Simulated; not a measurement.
**ThPd2Ge2 (ThCr2Si2 type): how the settings move a calculation**

How sensitive is a calculation of ThPd2Ge2 (ThCr2Si2 type) to its settings? A reference run comes first, then three runs with altered input.

Computed with an electronic-structure code (reference: DFT PBE, scalar-relativistic, plane waves, PAW, unless a step's input says otherwise).

2 further runs of the same task are left out: 1 for a known fault of the program, 1 set aside as unsound or not needed.

### Step 1. The starting structure

It takes space group I4/mmm (No. 139, tetragonal). The conventional cell has a = 4.144 Å, b = 4.144 Å, c = 10.853 Å, α = 90.00°, β = 90.00°, γ = 90.00°. Around Th (site symmetry 4/mmm) lie 8 Ge at 3.23 Å and 8 Pd at 3.41 Å. Pd (site symmetry -4m2) is surrounded by 4 Ge at 2.47 Å. Ge (site symmetry 4mm) has 4 Pd at 2.47 Å and 1 Ge at 2.73 Å as nearest neighbours.

Coordinates:

```xyz
5
Lattice="-2.0721 2.0721 5.4264 2.0721 -2.0721 5.4264 2.0721 2.0721 -5.4264" Properties=species:S:1:pos:R:3 pbc="T T T"
Th    0.0000    0.0000    0.0000
Pd    0.0000    2.0721    2.7132
Pd    2.0721    0.0000    2.7132
Ge    0.0000    0.0000    4.0590
Ge    0.0000    0.0000    6.7939
```

### Step 2. Reference

Contents of input.yaml:

```yaml
crystal:
  lattice:
    - [-2.0720902295, 2.0720902295, 5.4264145117]
    - [2.0720902295, -2.0720902295, 5.4264145117]
    - [2.0720902295, 2.0720902295, -5.4264145117]
  atoms:
    - { symbol: Th, position: [0.0, 0.0, 0.0] }
    - { symbol: Pd, position: [0.75, 0.25, 0.5] }
    - { symbol: Pd, position: [0.25, 0.75, 0.5] }
    - { symbol: Ge, position: [0.374, 0.374, 0.0] }
    - { symbol: Ge, position: [0.626, 0.626, 0.0] }
basis:
  ecutwfc: 420
  ecutrho_ratio: 4
kpoints:
  mp_grid: { grid: [8, 8, 8] }
hamiltonian:
  xc: pbe
scf:
  occupations: { method: gaussian, width: 0.05 }
output:
  forces: true
  stress: true
  eigenvalues: true
relax:
  f_tol: 0.015
  max_steps: 40
  cell: { stress_tol: 0.15, fix: [volume] }
```

Started as:

```bash
$ dft run input.yaml --threads 8 --pin off --max-ram 12288MiB --backend cpu --events-out ev --progress --plain --runs-dir out
```

Excerpt of the output:

```text
[...]
Basis set: ecut = 420 eV, 1799 PW (Γ), FFT grids on a1+a3, a2+a3, a3, exchange–correlation on 60×60×90 points (8 copies of the dense FFT grid, shifted against one another)
[...]
k-points: 59 of 512
[...]
SCF iter   1: F=—  HF=-35773.016260 eV  |F-HF|=—  |Δ(HF+E_count)|=         —  Δρ=3.39e-3  dr2=1.06e-2  ethr=1.77e-3  ⟨swp⟩=5.8  Hψ=9347  notcnv=0
preconditioner: auto → Kerker (q_TF=auto, 2.637 Å⁻¹)  [metal: Δε(μ)=0.012 eV  Ē_g=14.162 eV  σ=0.050 eV  W_gap=0.14  n_scr=32 (ndim 8)  ℏωp=29.3 eV  f_vac=0.000  D(μ)=3.59/eV (n_scr^D=32)]
SCF iter   2: F=—  HF=-35773.016138 eV  |F-HF|=—  |Δ(HF+E_count)|=   1.21e-4  Δρ=1.66e-3  dr2=1.44e-3  ethr=1.39e-5  ⟨swp⟩=2.3  Hψ=3969  notcnv=0  defer=29
[...]
relax step   1: F+E_penalty+E_count = -35773.01620779 eV  Δ(F+E_penalty+E_count) = +0.000e0 eV  max|allowed force component| = 1.419e0 eV/Å  Δτ_max = 0.0000 Å  P = +6.331 GPa  Ω = 93.194 Å³  fix = [volume]  reactions: volume +6.331 GPa  (8 SCF iters, dr2 thres
Basis set: ecut = 420 eV, 1785 PW (Γ), FFT grids on a1+a3, a2+a3, a3, exchange–correlation on 60×60×90 points (8 copies of the dense FFT grid, shifted against one another)
[...]
relax step   2: F+E_penalty+E_count = -35773.31811032 eV  Δ(F+E_penalty+E_count) = -3.019e-1 eV  max|allowed force component| = 1.397e-1 eV/Å  Δτ_max = 0.0861 Å  P = +4.060 GPa  Ω = 93.194 Å³  energy of the carried Pulay correction = +1.410e-15 eV  fix = [volu
Basis set: ecut = 420 eV, 1793 PW (Γ), FFT grids on a1+a3, a2+a3, a3, exchange–correlation on 60×60×90 points (8 copies of the dense FFT grid, shifted against one another)
[...]
relax step   3: F+E_penalty+E_count = -35773.32760061 eV  Δ(F+E_penalty+E_count) = -9.490e-3 eV  max|allowed force component| = 1.047e-1 eV/Å  Δτ_max = 0.0151 Å  P = +4.277 GPa  Ω = 93.194 Å³  energy of the carried Pulay correction = -2.320e-17 eV  fix = [volu
[...]
relax step   4: F+E_penalty+E_count = -35773.32918158 eV  Δ(F+E_penalty+E_count) = -1.581e-3 eV  max|allowed force component| = 2.720e-2 eV/Å  Δτ_max = 0.0128 Å  P = +4.427 GPa  Ω = 93.194 Å³  energy of the carried Pulay correction = -4.639e-18 eV  fix = [volu
[...]
relax step   5: F+E_penalty+E_count = -35773.32931985 eV  Δ(F+E_penalty+E_count) = -1.383e-4 eV  max|allowed force component| = 6.767e-4 eV/Å  Δτ_max = 0.0003 Å  P = +4.428 GPa  Ω = 93.194 Å³  energy of the carried Pulay correction = +9.279e-18 eV  fix = [volu
Basis set: ecut = 420 eV, 1793 PW (Γ), FFT grids on a1+a3, a2+a3, a3, exchange–correlation on 60×60×80 points (8 copies of the dense FFT grid, shifted against one another)
[...]
SCF iter   5: F=—  HF=-35773.329151 eV  |F-HF|=—  |Δ(HF+E_count)|=   3.34e-8  Δρ=1.29e-6  dr2=1.74e-9  ethr=2.83e-11  ⟨swp⟩=2.0  Hψ=4612  notcnv=0
SCF iter   6: F=-35773.329151 eV  HF=-35773.329151 eV  |F-HF|=3.13e-10  |Δ(HF+E_count)|=  1.38e-10  Δρ=5.41e-7  dr2=4.10e-10  ethr=1.00e-12  ⟨swp⟩=4.2  Hψ=8793  notcnv=0
[...]
relax step   6: F+E_penalty+E_count = -35773.32915128 eV  Δ(F+E_penalty+E_count) = +1.686e-4 eV  max|allowed force component| = 8.016e-4 eV/Å  Δτ_max = 0.0000 Å  P = +4.437 GPa  Ω = 93.194 Å³  fix = [volume]  reactions: volume +4.437 GPa  stress off target by 
[...]
SCF converged after 6 iterations
Free energy (F): -35773.329151 eV
[...]
E sigma→0 (E₀):  -35773.327563 eV
[...]
Fermi energy:    16.549850 eV
[...]
  P = ⅓ Tr σ = 4.4367 GPa (44.367 kbar)
[...]
--- Relaxed structure (5 steps of the walk, 5 accepted, 1 SCFs on fresh bases) ---
[...]
```

Run time: 11 s. Hardware: 8 threads of Arm Neoverse V2, shared host; peak memory 0.68 GiB.

### Step 3. Changed: ecutrho_ratio 9

Contents of input.yaml:

```yaml
crystal:
  lattice:
    - [-2.14586019035, 2.14586019035, 5.05973120155]
    - [2.14586019035, -2.14586019035, 5.05973120155]
    - [2.14586019035, 2.14586019035, -5.05973120155]
  atoms:
    - { symbol: Th, position: [-1.054948430198e-18, -1.054948430198e-18, -2.131954365233e-34] }
    - { symbol: Pd, position: [0.75, 0.25, 0.5] }
    - { symbol: Pd, position: [0.25, 0.75, 0.5] }
    - { symbol: Ge, position: [0.3793300489187, 0.3793300489187, -2.338633387137e-34] }
    - { symbol: Ge, position: [0.6206699510813, 0.6206699510813, -1.603843235153e-34] }
basis:
  ecutwfc: 420
  ecutrho_ratio: 9
kpoints:
  mp_grid: { grid: [8, 8, 8] }
hamiltonian:
  xc: pbe
scf:
  occupations: { method: gaussian, width: 0.05 }
output:
  forces: true
  stress: true
```

Started as:

```bash
$ dft run input.yaml --threads 8 --pin off --max-ram 12288MiB --backend cpu --events-out ev --progress --plain --runs-dir out
```

Log, shortened:

```text
Warning: RAYON_NUM_THREADS=8 ignored (pool sized by the plan → 8); use --threads N
[...]
Pseudopotentials: kind: paw
Pseudopotential: Th, paw, valence charge 12, recommended cutoff 420 eV (normal), Th.paw
Pseudopotential: Pd, paw, valence charge 18, recommended cutoff 420 eV (normal), Pd.paw
Pseudopotential: Ge, paw, valence charge 14, recommended cutoff 420 eV (normal), Ge.paw
Functional definition: PBE
[...]
Crystal: 5 atoms, lattice volume = 93.194 Å³
Basis set: ecut = 420 eV, 1793 PW (Γ), exchange–correlation on 120×120×120 points (8 copies of the dense FFT grid, shifted against one another)
Bands: 43, of which v1, the nominal top of the filled ones, is band 38 counted from 1 (37 counted from 0)
Symmetry: 16 space group operations
Space group: I4/mmm (ITA 139), of the structure as read, at distance tolerance 4.5e-5 Å
k-points: 59 of 512
[...]
SCF iter   1: F=—  HF=-35773.328913 eV  |F-HF|=—  |Δ(HF+E_count)|=         —  Δρ=3.19e-3  dr2=1.15e-2  ethr=1.77e-3  ⟨swp⟩=5.5  Hψ=8728  notcnv=0
[...]
SCF iter   7: F=-35773.329133 eV  HF=-35773.329133 eV  |F-HF|=8.29e-9  |Δ(HF+E_count)|=   6.50e-8  Δρ=3.68e-6  dr2=1.74e-8  ethr=1.32e-10  ⟨swp⟩=4.0  Hψ=9033  notcnv=0
[...]
SCF converged after 7 iterations
Free energy (F): -35773.329133 eV
[...]
E sigma→0 (E₀):  -35773.327545 eV
Entropy (-TS):   -0.003176 eV (-0.635 meV/atom)
Fermi energy:    16.549856 eV
[...]
--- Forces (eV/Å), atoms counted from 1 ---
  atom   1  Th     0.00000000     0.00000000     0.00000000
  atom   2  Pd     0.00000000     0.00000000     0.00000000
  atom   3  Pd    -0.00000000    -0.00000000     0.00000000
  atom   4  Ge     0.00000000     0.00000000    -0.00078271
  atom   5  Ge     0.00000000    -0.00000000     0.00078271
[...]
--- Stress (GPa, compression-positive) ---
        4.443921       0.000000       0.000000
        0.000000       4.443921      -0.000000
        0.000000       0.000000       4.421872
  P = ⅓ Tr σ = 4.4366 GPa (44.366 kbar)
```

Wall time 1.5 s (8 threads of Arm Neoverse V2, shared host); peak memory 0.78 GiB.

Changing the numerical grids leaves the energy as it was (0.0 meV/atom).

### Step 4. Changed: xc rpbe, hubbard.sites [{species: Pd, l: d, u_eff: 8.0}], hubbard.double_counting fll

Contents of input.yaml:

```yaml
crystal:
  lattice:
    - [-2.14586019035, 2.14586019035, 5.05973120155]
    - [2.14586019035, -2.14586019035, 5.05973120155]
    - [2.14586019035, 2.14586019035, -5.05973120155]
  atoms:
    - { symbol: Th, position: [-1.054948430198e-18, -1.054948430198e-18, -2.131954365233e-34] }
    - { symbol: Pd, position: [0.75, 0.25, 0.5] }
    - { symbol: Pd, position: [0.25, 0.75, 0.5] }
    - { symbol: Ge, position: [0.3793300489187, 0.3793300489187, -2.338633387137e-34] }
    - { symbol: Ge, position: [0.6206699510813, 0.6206699510813, -1.603843235153e-34] }
basis:
  ecutwfc: 420
  ecutrho_ratio: 4
kpoints:
  mp_grid: { grid: [8, 8, 8] }
hamiltonian:
  xc: rpbe
  hubbard: { sites: [{ species: Pd, l: d, u_eff: 8.0 }], double_counting: fll }
scf:
  occupations: { method: gaussian, width: 0.05 }
output:
  forces: true
  stress: true
```

Started as:

```bash
$ dft run input.yaml --threads 8 --pin off --max-ram 12288MiB --backend cpu --events-out ev --progress --plain --runs-dir out
```

Log, shortened:

```text
Warning: RAYON_NUM_THREADS=8 ignored (pool sized by the plan → 8); use --threads N
Th: projections on atomic orbitals take those of the free atom [Xe 4f14 5d10] 5f0 6s2 6p6 6d2 7s2, of charge +0.00 (hamiltonian.pseudopotentials.projection_atoms); the dataset's partial waves leave at most 9.8e-5 of an orbital's norm unspanned inside its sphere
Pd: projections on atomic orbitals take those of the free atom [Ar 3d10] 4s2 4p6 4d10, of charge +0.00 (hamiltonian.pseudopotentials.projection_atoms); the dataset's partial waves leave at most 1.0e-5 of an orbital's norm unspanned inside its sphere
Ge: projections on atomic orbitals take those of the free atom [Ar] 3d10 4s2 4p2, of charge +0.00 (hamiltonian.pseudopotentials.projection_atoms); the dataset's partial waves leave at most 1.2e-6 of an orbital's norm unspanned inside its sphere
[...]
[... 1 set-up line as earlier in the session ...]
[...]
SCF iter   1: F=—  HF=-35820.239199 eV  |F-HF|=—  |Δ(HF+E_count)|=         —  Δρ=1.75e-1  dr2=5.85e1  ethr=3.10e-3  ⟨swp⟩=4.8  Hψ=7723  notcnv=0
[...]
SCF iter  10: F=-35813.741888 eV  HF=-35813.741888 eV  |F-HF|=9.12e-9  |Δ(HF+E_count)|=   1.60e-8  Δρ=4.48e-6  dr2=2.39e-8  ethr=1.32e-10  ⟨swp⟩=10.4  Hψ=11728  notcnv=0
[...]
SCF converged after 10 iterations
Free energy (F): -35813.741888 eV
[...]
E sigma→0 (E₀):  -35813.740909 eV
Entropy (-TS):   -0.001958 eV (-0.392 meV/atom)
Fermi energy:    16.246442 eV
[...]
--- Forces (eV/Å), atoms counted from 1 ---
  atom   1  Th     0.00000000     0.00000000    -0.00000000
  atom   2  Pd     0.00000000    -0.00000000     0.00000000
  atom   3  Pd     0.00000000    -0.00000000     0.00000000
  atom   4  Ge    -0.00000000    -0.00000000     0.55280095
  atom   5  Ge    -0.00000000    -0.00000000    -0.55280095
[...]
--- Stress (GPa, compression-positive) ---
        9.867071       0.000000       0.000000
        0.000000       9.867071      -0.000000
       -0.000000       0.000000      11.357792
  P = ⅓ Tr σ = 10.3640 GPa (103.640 kbar)
Occupation matrices written to <dir>
```

Wall time 2.9 s (8 threads of Arm Neoverse V2, shared host); peak memory 0.86 GiB.

A change of functional puts the total energy on another scale; the pressure goes from 4.4 to 10.4 GPa and the largest force goes from 0.00 to 0.55 eV/Å. The Hubbard U changed too.

### Step 5. Changing settings: chi_scale 0.0, accuracy low

Contents of input.yaml:

```yaml
crystal:
  lattice:
    - [-2.14586019035, 2.14586019035, 5.05973120155]
    - [2.14586019035, -2.14586019035, 5.05973120155]
    - [2.14586019035, 2.14586019035, -5.05973120155]
  atoms:
    - { symbol: Th, position: [-1.054948430198e-18, -1.054948430198e-18, -2.131954365233e-34] }
    - { symbol: Pd, position: [0.75, 0.25, 0.5] }
    - { symbol: Pd, position: [0.25, 0.75, 0.5] }
    - { symbol: Ge, position: [0.3793300489187, 0.3793300489187, -2.338633387137e-34] }
    - { symbol: Ge, position: [0.6206699510813, 0.6206699510813, -1.603843235153e-34] }
basis:
  ecutwfc: 420
  ecutrho_ratio: 4
kpoints:
  mp_grid: { grid: [8, 8, 8] }
hamiltonian:
  xc: pbe
scf:
  occupations: { method: gaussian, width: 0.05 }
  initial_density: { chi_scale: 0.0 }
output:
  forces: true
  stress: true
  write_density: true
  write_potential: true
  elf: true
  volumetric_format: npy
accuracy: low
```

Started as:

```bash
$ dft run input.yaml --threads 8 --pin off --max-ram 12288MiB --backend cpu --events-out ev --progress --plain --runs-dir out
```

Log, shortened:

```text
Warning: RAYON_NUM_THREADS=8 ignored (pool sized by the plan → 8); use --threads N
[...]
[... 5 set-up lines as earlier in the session ...]
[...]
Crystal: 5 atoms, lattice volume = 93.194 Å³
Basis set: ecut = 420 eV, 1793 PW (Γ), exchange–correlation on 80×80×80 points (8 copies of the dense FFT grid, shifted against one another)
Bands: 46, of which v1, the nominal top of the filled ones, is band 38 counted from 1 (37 counted from 0)
[... 2 set-up lines as earlier in the session ...]
k-points: 59 of 512
[...]
SCF iter   1: F=—  HF=-35780.728934 eV  |F-HF|=—  |Δ(HF+E_count)|=         —  Δρ=2.07e-1  dr2=7.26e1  ethr=3.10e-3  ⟨swp⟩=5.6  Hψ=8625  notcnv=0
[...]
SCF iter  10: F=-35773.329151 eV  HF=-35773.329151 eV  |F-HF|=2.74e-9  |Δ(HF+E_count)|=   1.25e-8  Δρ=1.80e-6  dr2=4.60e-9  ethr=8.37e-11  ⟨swp⟩=5.9  Hψ=15880  notcnv=0
[...]
SCF converged after 10 iterations
Free energy (F): -35773.329151 eV
[...]
E sigma→0 (E₀):  -35773.327563 eV
Entropy (-TS):   -0.003177 eV (-0.635 meV/atom)
Fermi energy:    16.549851 eV
[...]
--- Forces (eV/Å), atoms counted from 1 ---
  atom   1  Th     0.00000000     0.00000000     0.00000000
  atom   2  Pd    -0.00000000    -0.00000000     0.00000000
  atom   3  Pd    -0.00000000    -0.00000000     0.00000000
  atom   4  Ge     0.00000000    -0.00000000    -0.00079947
  atom   5  Ge     0.00000000     0.00000000     0.00079947
[...]
--- Stress (GPa, compression-positive) ---
        4.443966       0.000000       0.000000
        0.000000       4.443966       0.000000
       -0.000000       0.000000       4.421709
  P = ⅓ Tr σ = 4.4365 GPa (44.365 kbar)
--- Band table (eV; the first three rows and the last of 59) ---
[...]
```

It took 2.9 s on 8 threads of Arm Neoverse V2, shared host; peak memory 0.65 GiB.

The changed input (start and accuracy level) leaves the energy the same to the digits printed.

### Step 6. All runs together

```csv
run,ending,energy change,pressure (GPa),gap (eV),force (eV/Å),cycles,time
reference,converged,0,4.4,0.00,0.00,-,11 s
1: ecutrho_ratio 9,converged,0.0 meV/atom,4.4,0.00,0.00,7,1.5 s
"2: xc rpbe, hubbard.sites [{species: Pd, l: d, u_eff: 8.0}], hubbard.double_counting fll",converged,not comparable,10.4,0.00,0.55,10,2.9 s
"3: chi_scale 0.0, accuracy low",converged,0.0 meV/atom,4.4,0.00,0.00,10,2.9 s
```

Times don't compare one to one where runs were asked for different outputs or read a saved state (see the inputs); cycles may leave out searches for a lower state.

What this shows: Of the converged runs whose energies compare with the reference's, none moves it noticeably. A changed U is a change of model: its shifts are not errors of convergence.
